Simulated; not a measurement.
**4 guesses for P3C and where they end**

Computed with DFT PBE, scalar-relativistic, plane waves, PAW. All cells share a 420 eV cutoff and Γ-centred k meshes spaced about 0.3 Å⁻¹ or finer (0.25 for metals, 2π included). No spin polarisation in the final relaxations.

Each guess was relaxed in cell and atoms at zero pressure, within the symmetry of its start. All energies are static (0 K, no zero-point motion). Coordination counts P atoms around C (those within 1.25 times the shortest such distance or 1.15 times the sum of covalent radii, 1.27 where that leaves under three).

```csv
guess,made from,start group,V start (Å³/atom),end group,V end (Å³/atom),coordination at the end,gap on mesh (eV),E over the lowest end (meV/atom)
1,a cell proposed by chemical analogy,P-3m1,17.4,P-3m1,17.0,C 3,0,86
2,a cell proposed by chemical analogy,P2/m,17.5,P2/m,18.8,C 2,0.06,0
3,a cell proposed by chemical analogy,C2/m,17.4,C2/m,22.9,C 2,1.00,39
4,a cell proposed by chemical analogy,R-3m,17.3,?,?,?,?,?
```

Guess 4 as it starts:

```cif
data_structure
_symmetry_space_group_name_H-M 'P 1'
_symmetry_Int_Tables_number 1
_cell_length_a 5.4312
_cell_length_b 5.4312
_cell_length_c 5.4312
_cell_angle_alpha 70.899
_cell_angle_beta 70.899
_cell_angle_gamma 70.899
_cell_volume 138.64
loop_
_atom_site_label
_atom_site_type_symbol
_atom_site_fract_x
_atom_site_fract_y
_atom_site_fract_z
_atom_site_occupancy
P1 P 0.26900 0.81400 0.26900 1
P2 P 0.81400 0.26900 0.26900 1
P3 P 0.26900 0.26900 0.81400 1
P4 P 0.73100 0.18600 0.73100 1
P5 P 0.73100 0.73100 0.18600 1
P6 P 0.18600 0.73100 0.73100 1
C1 C 0.18500 0.18500 0.18500 1
C2 C 0.81500 0.81500 0.81500 1
```

Q: Fill in the missing row: what does this guess relax into, and where does it rank?

A: It ends in space group R-3m (No. 166), with a = 6.265 Å, c = 10.887 Å, 15.4 Å³/atom and no gap. It lies 37 meV/atom over the lowest end, above guess 2 and within the noise of guess 3. Counting P atoms around C, this end has C 3 and the lowest (guess 2) has C 2. This end holds P–P units of three or more atoms (shortest 2.30 Å); the lowest (guess 2) holds P–P chains (shortest 2.18 Å) and C–C pairs (shortest 1.37 Å).

```
P C
1.0
     3.13225    1.80841    3.62886
    -3.13225    1.80841    3.62886
     0.00000   -3.61682    3.62886
P C
6 2
Direct
  0.26585 0.78842 0.26585
  0.78842 0.26585 0.26585
  0.26585 0.26585 0.78842
  0.73415 0.21158 0.73415
  0.73415 0.73415 0.21158
  0.21158 0.73415 0.73415
  0.14704 0.14704 0.14704
  0.85296 0.85296 0.85296
```

The zero of energy is the elements' standard structures at the same level; no fitted shifts are applied. The references include black phosphorus.

Q: Is the lowest end bound against the elements?

A: No: its formation energy is +0.327 eV/atom. A positive value: parting into the elements would lower its energy.

The k mesh leaves some 4 meV/atom of noise in the energy of each metallic cell. Weakly bound directions are ill-defined at this level, which has no dispersion term (P2/m, R-3m, C2/m, P-3m1), and this can change margins and order among such cells. Kohn–Sham gaps at this level usually fall short of measured ones. The reference forms of C and P are held partly by dispersion forces, which this level lacks. With atoms moved at random, P2/m and C2/m came back. Without a clear test, and held by symmetry: R-3m and P-3m1. A lower structure may well exist outside this small set. Some types were kept out of the candidates beforehand, so the set may lack a known form.

Time and hardware: 8 of the runs behind this (PBE cell relaxation; inputs of 8 atoms) needed 13 to 90 s of wall time each (median 44 s), on one thread of Intel Xeon Platinum 8259CL (Skylake/Cascade Lake). Launch command: `dft run input.yaml --threads 1 --pin off --max-ram 2560MiB --backend cpu --events-out ev --progress --plain --runs-dir out`. The hosts were shared, and the program was a development build.
